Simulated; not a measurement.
## rocksalt-structured LuTe

**The experiment.** The Crystallography Open Database holds a cell as deposited of cubic LuTe (space group Fm-3m), temperature not stated (1964): a = 5.961 Å, 26.48 Å³/atom.

Level of theory: DFT, PBE, scalar-relativistic, no spin polarisation; plane waves to 420 eV with PAW datasets, 10×10×10 k-mesh, Gaussian smearing of 0.05 eV; PAW files: the program's generated set soft_2.

```
CELL_PARAMETERS angstrom
0.00000 3.02292 3.02292
3.02292 0.00000 3.02292
3.02292 3.02292 0.00000
ATOMIC_POSITIONS crystal
Lu 0.50000 0.50000 0.50000
Te 0.00000 0.00000 0.00000
```

The start was a prototype's sites filled with these elements; the Crystallography Open Database holds the compound in this structure.

The cell above was scaled in volume, its shape and atoms being fixed by the lattice's symmetry. Energies are counted from the cell above.

Cell and atoms are those of this level's equilibrium.

```tsv
V (Å³/atom)	ΔE (meV/atom)	P from the stress (GPa)
26.104	18.53	4.15
26.519	9.49	2.89
27.071	2.27	1.36
27.624	0.00	0.03
28.176	2.00	-1.17
28.728	8.00	-2.28
29.557	23.63	-3.73
30.386	46.15	-4.95
```

Question: Do the energies and the pressures agree? Compare −ΔE/ΔV between neighbouring points (1 meV/Å³ = 0.1602 GPa) with the mean of their pressures.

Answer: 
```json
{"interval (Å³/atom)": "26.10 to 26.52", "−ΔE/ΔV (GPa)": "3.5", "mean P (GPa)": "3.5"}
{"interval (Å³/atom)": "26.52 to 27.07", "−ΔE/ΔV (GPa)": "2.1", "mean P (GPa)": "2.1"}
{"interval (Å³/atom)": "27.07 to 27.62", "−ΔE/ΔV (GPa)": "0.7", "mean P (GPa)": "0.7"}
{"interval (Å³/atom)": "27.62 to 28.18", "−ΔE/ΔV (GPa)": "-0.6", "mean P (GPa)": "-0.6"}
{"interval (Å³/atom)": "28.18 to 28.73", "−ΔE/ΔV (GPa)": "-1.7", "mean P (GPa)": "-1.7"}
{"interval (Å³/atom)": "28.73 to 29.56", "−ΔE/ΔV (GPa)": "-3.0", "mean P (GPa)": "-3.0"}
{"interval (Å³/atom)": "29.56 to 30.39", "−ΔE/ΔV (GPa)": "-4.4", "mean P (GPa)": "-4.3"}
```
They differ by 0.04 GPa at most.

Question: What do the two routes give for V0, B0 and B0′?

Answer: A third-order Birch–Murnaghan fit of the energies: V0 = 27.63 Å³/atom, B0 = 64 GPa, B0′ = 4.2. A polynomial of P in ln V, with B = −dP/d ln V at P = 0: V0 = 27.63 Å³/atom, B0 = 64 GPa, B0′ = 4.5.

B0·V0 = 63.7 GPa × 27.63 Å³ = 10.99 eV/atom sets the scale: near the minimum ΔE ≈ ½ B0 V0 x², with x = V/V0 − 1, and a pressure of 0.6 GPa squeezes the volume by about 1 %. At the ends of the curve: x = −5.5 % predicts 16.8 meV/atom and the run gives 18.5; x = +10.0 % predicts 54.5 meV/atom and the run gives 46.2. Compression costs more and expansion less than the parabola says, since the crystal stiffens as it shrinks; B0′ measures that.

**Comparison.** The computed cell (6.046 Å, 27.62 Å³/atom) differs from the database's by +4.3 % in volume, about +1.4 % in length. PBE usually overestimates volumes by a few per cent.

For elements this heavy, spin–orbit coupling would shift levels and gaps; it isn't included here. The cell is a metal with an odd number of electrons, and spin polarisation wasn't tried.

Time and hardware: 8 of the runs behind this (PBE single point; inputs of 2 atoms) took 1.1 to 8 s of wall time each (median 1.3 s), on 2 threads of Intel Xeon 6975P-C (Granite Rapids). Launch command: `dft run input.yaml --threads 2 --pin off --max-ram 3072MiB --backend cpu --events-out ev --progress --plain --runs-dir out`. The hosts were shared, and the program was a development build.
